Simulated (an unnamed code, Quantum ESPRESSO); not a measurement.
# Thickness dependence of honeycomb SiC, part 6 of 7

What does each added layer of honeycomb SiC bring in screening, and what does it do to the gap?

Quantum ESPRESSO 7.5; plane-wave DFT, PBE, GBRV ultrasoft pseudopotentials; geometry by the unnamed code with PAW datasets.

So far. Step 13 (Potential by pp.x, 2 layers): The slope in the vacuum is 0.100 eV/Å for an applied 0.10 V/Å, as it should be. Step 14 (Band structure, 2 layers: no field): Along this path the valence top lies between K and Γ and the conduction bottom at M.

## Step 16: Geometry from the unnamed code, 3 layers

Level of this step: plane-wave DFT, PBE-D3(BJ), unnamed-code PAW (unnamed code).

System of this step: honeycomb SiC, 3 layers, AA' stacking. The cell holds 6 atoms: 3 C and 3 Si. Its edges and angles: a = 3.100 Å, b = 3.100 Å, c = 23.600 Å, α = 90.0°, β = 90.0°, γ = 120.0°. It derives from SiC. Vacuum lies along c.

The input, input.yaml:

```yaml
crystal:
  lattice:
    - [3.1, 0.0, 0.0]
    - [-1.55, 2.6846787517, 0.0]
    - [0.0, 0.0, 23.6]
  atoms:
    - { symbol: C, position: [0.6666666667, 0.3333333333, 0.3601694915] }
    - { symbol: Si, position: [0.3333333333, 0.6666666667, 0.3601694915] }
    - { symbol: C, position: [0.3333333333, 0.6666666667, 0.5] }
    - { symbol: Si, position: [0.6666666667, 0.3333333333, 0.5] }
    - { symbol: C, position: [0.6666666667, 0.3333333333, 0.6398305085] }
    - { symbol: Si, position: [0.3333333333, 0.6666666667, 0.6398305085] }
kpoints:
  mp_grid: { grid: [12, 12, 1] }
hamiltonian:
  xc: pbe
  dispersion: d3bj
scf:
  occupations: { method: fermi_dirac, width: 0.05 }
  convergence: { dr2_threshold: 1.0e-08 }
efield:
  axis: 3
  dipole_correction: true
  ramp_position: 0.97
  ramp_width: 0.04
relax:
  f_tol: 0.01
  cell: { fix: [c, alpha, beta] }
output:
  write_potential: true
  write_density: true
  volumetric_format: npy
```

Launch:

```
$ dft run input.yaml --threads 2 --pin off --max-ram 4096MiB --backend cpu --events-out ev --progress --plain --runs-dir out
```

Numbers of over 12 decimals in the logs are rounded to 6 here.

The log of the run:

```text
[...]
Crystal: 6 atoms, lattice volume = 196.411 Å³
Basis set: ecut = 420 eV, 3823 PW (Γ), exchange–correlation on 48×48×320 points (8 copies of the dense FFT grid, shifted against one another)
Bands: 18, of which v1, the nominal top of the filled ones, is band 12 counted from 1 (11 counted from 0)
Symmetry: 6 space group operations
k-points: 19 of 144 (time reversal used)
[...]
SCF iter   1: F=—  HF=-2659.758980 eV  |F-HF|=—  |Δ(HF+E_count)|=         —  Δρ=1.95e-3  dr2=1.26e-2  ethr=1.77e-3  p=0.000 e·Å  D=7.43e-5 V/Å  ΔV_dip=-0.00 eV  dr2_dipole=2.25e-8  V_vac-E_F(+/−)=4.27/4.27 eV  ⟨swp⟩=8.5  Hψ=2536  notcnv=0
[...]
SCF iter   9: F=-2659.758805 eV  HF=-2659.758805 eV  |F-HF|=3.10e-9  |Δ(HF+E_count)|=   9.89e-8  Δρ=1.37e-6  dr2=2.87e-9  ethr=4.17e-11  p=0.000 e·Å  D=2.95e-6 V/Å  ΔV_dip=-0.00 eV  dr2_dipole=1.94e-10  V_vac-E_F(+/−)=4.01/4.01 eV  ⟨swp⟩=8.0  Hψ=2435  notcnv=0
SCF 1 converged in 9 iterations: F = -2659.758805 eV  dr2 = 2.87e-9
[...]
relax step   1: F+E_penalty+E_count = -2659.75880518 eV  Δ(F+E_penalty+E_count) = +0.000e0 eV  max|allowed force component| = 2.654e-1 eV/Å  Δτ_max = 0.0000 Å  P = -0.918 GPa  Ω = 196.411 Å³  fix = [c, alpha, beta]  reactions: c -0.973 GPa  (9 SCF iters, accepted)
Crystal: 6 atoms, lattice volume = 195.807 Å³
[...]
SCF iter  10: F=-2659.833988 eV  HF=-2659.833988 eV  |F-HF|=5.36e-9  |Δ(HF+E_count)|=   3.01e-9  Δρ=2.00e-6  dr2=8.70e-9  ethr=4.17e-11  p=-0.000 e·Å  D=-2.88e-6 V/Å  ΔV_dip=0.00 eV  dr2_dipole=2.04e-11  V_vac-E_F(+/−)=4.15/4.15 eV  ⟨swp⟩=9.8  Hψ=2289  notcnv=0
SCF 2 converged in 10 iterations: F = -2659.833988 eV  dr2 = 8.70e-9
[...]
relax step   2: F+E_penalty+E_count = -2659.83398806 eV  Δ(F+E_penalty+E_count) = -7.518e-2 eV  max|allowed force component| = 1.354e-1 eV/Å  Δτ_max = 0.1925 Å  P = -0.571 GPa  Ω = 195.807 Å³  energy of the carried Pulay correction = +3.242e-4 eV  fix = [c, alpha, beta]  reactions: c -1.101 GPa  (10 SCF iters, accepted)
Crystal: 6 atoms, lattice volume = 195.564 Å³
Basis set: ecut = 420 eV, 3787 PW (Γ), exchange–correlation on 48×48×320 points (8 copies of the dense FFT grid, shifted against one another)
[...]
SCF iter  10: F=-2659.915051 eV  HF=-2659.915051 eV  |F-HF|=2.72e-9  |Δ(HF+E_count)|=   2.88e-8  Δρ=1.86e-6  dr2=9.49e-9  ethr=4.17e-11  p=-0.000 e·Å  D=-8.03e-6 V/Å  ΔV_dip=0.00 eV  dr2_dipole=2.03e-9  V_vac-E_F(+/−)=4.17/4.17 eV  ⟨swp⟩=8.5  Hψ=2535  notcnv=0
SCF 3 converged in 10 iterations: F = -2659.915051 eV  dr2 = 9.49e-9
[...]
relax step   3: F+E_penalty+E_count = -2659.91505101 eV  Δ(F+E_penalty+E_count) = -8.106e-2 eV  max|allowed force component| = 2.144e-1 eV/Å  Δτ_max = 0.1951 Å  P = -0.287 GPa  Ω = 195.564 Å³  energy of the carried Pulay correction = +4.545e-4 eV  fix = [c, alpha, beta]  reactions: c -1.223 GPa  (10 SCF iters, accepted)
[... from here on, the SCF cycles and remarks between the steps are left out ...]
relax step   4: F+E_penalty+E_count = -2660.00537157 eV  Δ(F+E_penalty+E_count) = -9.032e-2 eV  max|allowed force component| = 2.363e-1 eV/Å  Δτ_max = 0.1952 Å  P = -0.026 GPa  Ω = 195.868 Å³  energy of the carried Pulay correction = +2.914e-4 eV  fix = [c, alpha, beta]  reactions: c -1.120 GPa  (11 SCF iters, accepted)
relax step   5: F+E_penalty+E_count = -2660.07268093 eV  Δ(F+E_penalty+E_count) = -6.731e-2 eV  max|allowed force component| = 1.274e-1 eV/Å  Δτ_max = 0.1952 Å  P = +0.180 GPa  Ω = 197.183 Å³  energy of the carried Pulay correction = -4.125e-4 eV  fix = [c, alpha, beta]  reactions: c -0.540 GPa  (11 SCF iters, accepted)
relax step   6: F+E_penalty+E_count = -2660.07522731 eV  Δ(F+E_penalty+E_count) = -2.546e-3 eV  max|allowed force component| = 1.055e-1 eV/Å  Δτ_max = 0.0596 Å  P = -1.373 GPa  Ω = 201.088 Å³  energy of the carried Pulay correction = -2.475e-3 eV  fix = [c, alpha, beta]  reactions: c -0.815 GPa  (10 SCF iters, accepted)
relax step   7: F+E_penalty+E_count = -2660.09759004 eV  Δ(F+E_penalty+E_count) = -2.236e-2 eV  max|allowed force component| = 1.719e-1 eV/Å  Δτ_max = 0.1916 Å  P = -0.044 GPa  Ω = 201.490 Å³  energy of the carried Pulay correction = -2.685e-3 eV  fix = [c, alpha, beta]  reactions: c +0.502 GPa  (11 SCF iters, accepted)
relax step   8: F+E_penalty+E_count = -2660.11122010 eV  Δ(F+E_penalty+E_count) = -1.363e-2 eV  max|allowed force component| = 1.294e-2 eV/Å  Δτ_max = 0.0752 Å  P = -0.047 GPa  Ω = 199.977 Å³  energy of the carried Pulay correction = -1.892e-3 eV  fix = [c, alpha, beta]  reactions: c -0.025 GPa  (10 SCF iters, accepted)
relax step   9: F+E_penalty+E_count = -2660.11127727 eV  Δ(F+E_penalty+E_count) = -5.717e-5 eV  max|allowed force component| = 2.416e-2 eV/Å  Δτ_max = 0.0062 Å  P = +0.034 GPa  Ω = 199.760 Å³  energy of the carried Pulay correction = -1.778e-3 eV  fix = [c, alpha, beta]  (8 SCF iters, rejected (line search))
relax step  10: F+E_penalty+E_count = -2660.11131734 eV  Δ(F+E_penalty+E_count) = -9.724e-5 eV  max|allowed force component| = 2.050e-4 eV/Å  Δτ_max = 0.0024 Å  P = -0.007 GPa  Ω = 199.869 Å³  energy of the carried Pulay correction = -1.836e-3 eV  fix = [c, alpha, beta]  reactions: c -0.021 GPa  (7 SCF iters, accepted)
[...]
SCF iter   6: F=-2660.113368 eV  HF=-2660.113368 eV  |F-HF|=4.43e-10  |Δ(HF+E_count)|=   1.20e-8  Δρ=5.14e-7  dr2=1.97e-10  ethr=7.17e-12  p=0.000 e·Å  D=1.10e-6 V/Å  ΔV_dip=-0.00 eV  dr2_dipole=2.34e-13  V_vac-E_F(+/−)=4.26/4.26 eV  ⟨swp⟩=7.6  Hψ=2275  notcnv=0
SCF 11 converged in 6 iterations: F = -2660.113368 eV  dr2 = 1.97e-10
relax step  11: F+E_penalty+E_count = -2660.11336780 eV  Δ(F+E_penalty+E_count) = -2.050e-3 eV  max|allowed force component| = 1.957e-4 eV/Å  Δτ_max = 0.0000 Å  P = +0.014 GPa  Ω = 199.869 Å³  fix = [c, alpha, beta]  reactions: c -0.003 GPa  stress off target by 2.29e-2 GPa on what of the cell is left free  SCF on the basis re-selected at this cell (its energy is not comparable with the rows above)  (6 SCF iters)
[...]
SCF converged after 6 iterations
an eigenvalue changed by more than its tolerance at an iteration that met the thresholds in force, so the SCF went on 1 time: the last check found none over its tolerance
Free energy (F): -2660.113368 eV
[...]
Internal energy: -2660.113368 eV  (E = F + TS)
E sigma→0 (E₀):  -2660.113368 eV
Fermi energy:    0.508147 eV
Dipole field:    D = 0.000002 V/Å  (p = 0.000002 e·Å, saw-weighted, corrected)
Work function:   Φ+ = 4.2629 eV   Φ− = 4.2629 eV
[...]
--- Forces (eV/Å), atoms counted from 1 ---
  atom   1  C      0.00000000     0.00000000    -0.00019018
  atom   2  Si     0.00000000    -0.00000000    -0.00004009
  atom   3  C      0.00000000     0.00000000     0.00000727
  atom   4  Si     0.00000000     0.00000000    -0.00002639
  atom   5  C      0.00000000     0.00000000     0.00019493
  atom   6  Si     0.00000000    -0.00000000     0.00004971
  max |Σ_I F_I| component: 4.74e-6 eV/Å
--- Stress (GPa, compression-positive) ---
        0.022904       0.000000       0.000000
        0.000000       0.022904       0.000000
        0.000000       0.000000      -0.002938
  P = ⅓ Tr σ = 0.0143 GPa (0.143 kbar)
--- Band table (eV; the first three rows and the last of 19) ---
  k-point 0: bands = [... 8 lower, -2.2011, -1.9422, -1.9422, -1.0437, 3.0139, 3.5791, 4.1550, 4.8040, ... 2 higher]
  k-point 1: bands = [... 8 lower, -2.3827, -2.3423, -2.0409, -0.8818, 3.3522, 3.7334, 4.2002, 4.7941, ... 2 higher]
  k-point 2: bands = [... 8 lower, -3.3899, -2.6899, -2.3048, -0.6657, 3.1671, 4.0318, 4.1051, 4.8469, ... 2 higher]
  k-point 18: bands = [... 8 lower, -5.7163, -3.2673, -2.5808, -0.7556, 2.5223, 3.5767, 4.5953, 4.8543, ... 2 higher]
--- Relaxed structure (10 steps of the walk, 9 accepted, 1 SCFs on fresh bases) ---
[...]
cell:  # Å, volume = 199.8695 Å³
    - [3.127173, 0.0, 0]
    - [-1.563587, 2.708211, 0]
    - [0, 0, 23.6]
  atoms:
    - { symbol: C, position: [0.666667, 0.333333, 0.395632] }
    - { symbol: Si, position: [0.333333, 0.666667, 0.400923] }
    - { symbol: C, position: [0.333333, 0.666667, 0.500000] }
    - { symbol: Si, position: [0.666667, 0.333333, 0.500000] }
    - { symbol: C, position: [0.666667, 0.333333, 0.604368] }
    - { symbol: Si, position: [0.333333, 0.666667, 0.599077] }
```

Elapsed: 40 s, on 2 threads of Arm Neoverse V1, shared host; peak memory 0.41 GiB; 78 s of CPU time.

Step by step:

```tsv
step	energy less that of the first step (eV)	largest force component (eV/Å)	pressure (GPa)	volume (Å³)
1	0.0000	0.2654	-0.92	196.41
2	-0.0752	0.1354	-0.57	195.81
3	-0.1562	0.2144	-0.29	195.56
4	-0.2466	0.2363	-0.03	195.87
5	-0.3139	0.1274	0.18	197.18
6	-0.3164	0.1055	-1.37	201.09
7	-0.3388	0.1719	-0.04	201.49
8	-0.3524	0.0129	-0.05	199.98
9	-0.3525	0.0242	0.03	199.76
10	-0.3525	0.0002	-0.01	199.87
11*	-0.3546	0.0002	0.01	199.87
```

Relaxation steps marked * repeat the geometry before them on a plane-wave basis chosen anew for their cell, so energy and pressure can jump there. Relaxation step 9 was tried and not accepted.

Forces are held to the 6 operations that the run works with; a distortion that breaks them can't arise in this run.

```tsv
cell as run	before	after	change
a (Å)	3.100	3.127	+0.9 %
b (Å)	3.100	3.127	+0.9 %
```

The atoms that moved most (Å, along periodic axes as changes of fractional coordinates times the final cell, across vacuum about the mean position):

```tsv
atom	dx	dy	dz	length
Si6	0.000	0.000	-0.962	0.962
Si2	0.000	0.000	0.962	0.962
C5	0.000	0.000	-0.837	0.837
C1	0.000	0.000	0.837	0.837
```

Final coordinates:

```cif
data_structure
_symmetry_space_group_name_H-M 'P 1'
_symmetry_Int_Tables_number 1
_cell_length_a 3.1272
_cell_length_b 3.1272
_cell_length_c 23.6000
_cell_angle_alpha 90.000
_cell_angle_beta 90.000
_cell_angle_gamma 120.000
_cell_volume 199.87
loop_
_atom_site_label
_atom_site_type_symbol
_atom_site_fract_x
_atom_site_fract_y
_atom_site_fract_z
_atom_site_occupancy
C1 C 0.66667 0.33333 0.39563 1
Si2 Si 0.33333 0.66667 0.40092 1
C3 C 0.33333 0.66667 0.50000 1
Si4 Si 0.66667 0.33333 0.50000 1
C5 C 0.66667 0.33333 0.60437 1
Si6 Si 0.33333 0.66667 0.59908 1
```

Read from the output:

```
free energy                                                      : -2660.1134 eV
Fermi energy                                                     : 0.5081 eV
gap by band count                                                : 2.063 eV
dipole along the normal                                          : 1.93e-6 e·Å
vacuum level at the upper face over a Fermi level inside the gap : 4.263 eV
vacuum level at the lower face over a Fermi level inside the gap : 4.263 eV
```

## Step 17: Ground state, 3 layers: no field

Level of this step: plane-wave DFT, PBE, GBRV ultrasoft pseudopotentials (Quantum ESPRESSO 7.5).

The input, n3.f0.in:

```
&control
  prefix = 'n3.f0'
  outdir = './out'
  pseudo_dir = './pseudo'
  calculation = 'scf'
  tprnfor = .true.
  tefield = .true.
  dipfield = .true.
/
&system
  ibrav = 0
  nat = 6
  ntyp = 2
  ecutwfc = 40
  ecutrho = 200
  occupations = 'smearing'
  smearing = 'fd'
  degauss = 0.004
  edir = 3
  emaxpos = 0.97
  eopreg = 0.04
  eamp = 0.0
  nbnd = 16
/
&electrons
  conv_thr = 1e-09
  mixing_beta = 0.4
  electron_maxstep = 120
  mixing_mode = 'plain'
/
ATOMIC_SPECIES
  C   12.0110  c_pbe_v1.2.uspp.F.UPF
  Si  28.0850  si_pbe_v1.uspp.F.UPF
CELL_PARAMETERS angstrom
  3.12717320171473 0.00000000000000 0.00000000000000
  -1.56358660085736 2.70821143471887 0.00000000000000
  0.00000000000000 0.00000000000000 23.60000000000000
ATOMIC_POSITIONS crystal
  C   0.666666666667 0.333333333333 0.395631910366
  Si  0.333333333333 0.666666666667 0.400922989614
  C   0.333333333333 0.666666666667 0.500000171165
  Si  0.666666666667 0.333333333333 0.500000423064
  C   0.666666666667 0.333333333333 0.604367899922
  Si  0.333333333333 0.666666666667 0.599076605869
K_POINTS automatic
  12 12 1 0 0 0
```

Launch:

```
$ OMP_NUM_THREADS=1 mpirun -n 2 pw.x -nk 2 -in n3.f0.in > n3.f0.out
```

The log of the run:

```text
[banner, memory and clock lines left out]
Program PWSCF v.7.5 starts
[...]
number of electrons       =        24.00
     number of Kohn-Sham states=           16
     kinetic-energy cutoff     =      40.0000  Ry
     charge density cutoff     =     200.0000  Ry
[...]
number of k points=    74  Fermi-Dirac smearing, width (Ry)=  0.0040
[...]
Dense  grid:    64251 G-vectors     FFT dimensions: (  27,  27, 216)
[...]
negative rho (up, down):  7.332E-04 0.000E+00
[...]
Starting wfcs are   24 randomized atomic wfcs
[...]
negative rho (up, down):  5.799E-04 0.000E+00
[...]
estimated scf accuracy    <       1.57983508 Ry
[...]
negative rho (up, down):  6.116E-04 0.000E+00
[...]
estimated scf accuracy    <       0.04839207 Ry
[...]
negative rho (up, down):  6.511E-04 0.000E+00
[...]
estimated scf accuracy    <       0.01630347 Ry
[...]
negative rho (up, down):  6.894E-04 0.000E+00
[...]
estimated scf accuracy    <       0.00598371 Ry
[...]
negative rho (up, down):  6.992E-04 0.000E+00
[...]
estimated scf accuracy    <       0.00073142 Ry
[...]
negative rho (up, down):  7.052E-04 0.000E+00
[...]
estimated scf accuracy    <       0.00014965 Ry
[...]
negative rho (up, down):  7.102E-04 0.000E+00
[...]
estimated scf accuracy    <       0.00009810 Ry
[...]
negative rho (up, down):  7.131E-04 0.000E+00
[...]
estimated scf accuracy    <       0.00004413 Ry
[...]
negative rho (up, down):  7.152E-04 0.000E+00
[...]
estimated scf accuracy    <       0.00000040 Ry
[...]
negative rho (up, down):  7.162E-04 0.000E+00
[...]
estimated scf accuracy    <       0.00000054 Ry
[...]
negative rho (up, down):  7.167E-04 0.000E+00
[...]
estimated scf accuracy    <       0.00000001 Ry
[...]
negative rho (up, down):  7.170E-04 0.000E+00
[...]
Total length         42.8136 bohr
[...]
estimated scf accuracy    <          2.1E-09 Ry
[...]
negative rho (up, down):  7.175E-04 0.000E+00
[...]
Computed dipole along edir(3) :
        Dipole                0.0000 Ry au,          0.0000 Debye
        Dipole field          0.0000 Ry au,
        Potential amp.       -0.0000 Ry
        Total length         42.8136 bohr
[...]
the Fermi energy is     0.5055 ev
!    total energy              =     -63.14863236 Ry
     estimated scf accuracy    <          3.2E-10 Ry
     smearing contrib. (-TS)   =      -0.00000000 Ry
     internal energy E=F+TS    =     -63.14863236 Ry
[...]
one-electron contribution =    -864.41304216 Ry
     hartree contribution      =     438.30820200 Ry
     xc contribution           =     -24.19840412 Ry
     ewald contribution        =     387.15461192 Ry
     electric field correction =       0.00000000 Ry
     convergence has been achieved in  13 iterations
     negative rho (up, down):  7.175E-04 0.000E+00
[...]
Total force =     0.008412     Total SCF correction =     0.000029
[...]
```

Numbers from this step:

```
free energy                          : -859.1809 eV
Fermi energy                         : 0.5055 eV
dipole along the normal              : 0 e·Å
valence top, on the run's zero       : -0.5582 eV
conduction bottom, on the run's zero : 1.511 eV
gap by band count                    : 2.069 eV
```

## Step 18: Electrostatic potential, 3 layers

The input, n3.f0.pot.in:

```
&inputpp
  prefix = 'n3.f0'
  outdir = './out'
  filplot = 'n3.f0.pot.dat'
  plot_num = 11
/
```

Launch:

```
$ OMP_NUM_THREADS=1 mpirun -n 2 pp.x -in n3.f0.pot.in > n3.f0.pot.out
```

Numbers from this step:

* slope of the potential above: 3.78e-5 eV/Å
* upper vacuum line continued to the top atoms, over the valence top: 5.325 eV
* slope of the potential below: -3.25e-5 eV/Å
* lower vacuum line continued to the bottom atoms, over the valence top: 5.325 eV
* vacuum level at the upper face over the valence top of the mesh: 5.325 eV
* vacuum level at the lower face over the valence top of the mesh: 5.325 eV

## Step 19: Self-consistent run, 3 layers: field 0.1 V/Å

n3.f1.in is the input of step 17 with these lines changed:

```diff
@@ -1,3 +1,3 @@
 &control
-  prefix = 'n3.f0'
+  prefix = 'n3.f1'
   outdir = './out'
@@ -21,3 +21,3 @@
   eopreg = 0.04
-  eamp = 0.0
+  eamp = 0.00194469
   nbnd = 16
@@ -29,2 +29,3 @@
   mixing_mode = 'plain'
+  startingpot = 'file'
 /
```

Launch:

```
$ cp -r out/n3.f0.save out/n3.f1.save
$ OMP_NUM_THREADS=1 mpirun -n 2 pw.x -nk 2 -in n3.f1.in > n3.f1.out
```

The log of the run:

```text
[banner, memory and clock lines left out]
Program PWSCF v.7.5 starts
[...]
number of electrons       =        24.00
     number of Kohn-Sham states=           16
     kinetic-energy cutoff     =      40.0000  Ry
     charge density cutoff     =     200.0000  Ry
[...]
number of k points=    74  Fermi-Dirac smearing, width (Ry)=  0.0040
[...]
Dense  grid:    64251 G-vectors     FFT dimensions: (  27,  27, 216)
[...]
The initial density is read from file :
[...]
negative rho (up, down):  7.175E-04 0.000E+00
[...]
Starting wfcs are   24 randomized atomic wfcs
[...]
negative rho (up, down):  7.167E-04 0.000E+00
[...]
estimated scf accuracy    <       0.00921058 Ry
[...]
negative rho (up, down):  7.171E-04 0.000E+00
[...]
estimated scf accuracy    <       0.07974568 Ry
[...]
negative rho (up, down):  7.170E-04 0.000E+00
[...]
estimated scf accuracy    <       0.00001761 Ry
[...]
negative rho (up, down):  7.168E-04 0.000E+00
[...]
estimated scf accuracy    <       0.00000783 Ry
[...]
negative rho (up, down):  7.170E-04 0.000E+00
[...]
estimated scf accuracy    <       0.00000051 Ry
[...]
negative rho (up, down):  7.170E-04 0.000E+00
[...]
estimated scf accuracy    <       0.00000018 Ry
[...]
negative rho (up, down):  7.170E-04 0.000E+00
[...]
estimated scf accuracy    <       0.00000009 Ry
[...]
negative rho (up, down):  7.170E-04 0.000E+00
[...]
estimated scf accuracy    <       0.00000002 Ry
[...]
negative rho (up, down):  7.170E-04 0.000E+00
[...]
estimated scf accuracy    <          9.1E-09 Ry
[...]
negative rho (up, down):  7.169E-04 0.000E+00
[...]
Computed dipole along edir(3) :
        Dipole                0.0638 Ry au,          0.1623 Debye
        Dipole field          0.0006 Ry au,
        E field amplitude [Ha a.u.]:  1.9447E-03
        Potential amp.        0.1156 Ry
        Total length         42.8136 bohr
[...]
the Fermi energy is     0.5211 ev
!    total energy              =     -63.14875648 Ry
     estimated scf accuracy    <          9.2E-11 Ry
     smearing contrib. (-TS)   =      -0.00000000 Ry
     internal energy E=F+TS    =     -63.14875648 Ry
[...]
one-electron contribution =    -864.41208659 Ry
     hartree contribution      =     438.30730459 Ry
     xc contribution           =     -24.19837609 Ry
     ewald contribution        =     387.15461192 Ry
     electric field correction =      -0.00021032 Ry
     convergence has been achieved in  10 iterations
     negative rho (up, down):  7.169E-04 0.000E+00
[...]
Total force =     0.008996     Total SCF correction =     0.000015
[...]
```

Numbers from this step:

- free energy: -859.1826 eV
- Fermi energy: 0.5211 eV
- dipole along the normal: 0.03379 e·Å
- valence top, on the run's zero: -0.5424 eV
- conduction bottom, on the run's zero: 1.526 eV

## Step 20: Electrostatic potential, 3 layers

The input, n3.f1.pot.in:

```
&inputpp
  prefix = 'n3.f1'
  outdir = './out'
  filplot = 'n3.f1.pot.dat'
  plot_num = 11
/
```

Launch:

```
$ OMP_NUM_THREADS=1 mpirun -n 2 pp.x -in n3.f1.pot.in > n3.f1.pot.out
```

This step gave:

```
slope of the potential above                                          : 0.1000 eV/Å
upper vacuum line continued to the top atoms, over the valence top    : 5.211 eV
slope of the potential below                                          : 0.09996 eV/Å
lower vacuum line continued to the bottom atoms, over the valence top : 5.440 eV
```

The slope in the vacuum is 0.100 eV/Å for an applied 0.10 V/Å, as it should be.

(Continued in part 7 of 7.)

[Logs are printed without paths, hosts, clocks, repeated set-up lines and the standing remarks that a program may print on its own settings, such as how far it seeks lower states.]

[Hosts, paths, dates, database ids (printed as entryN), source tags and the programs' standing remarks are cut or masked in the printed files.]

[Maps of the electrostatic potential energy from the unnamed code leave out the sawtooth potential of an applied field or a dipole correction, so their vacuum need not be flat; planar profiles and work functions include it.]
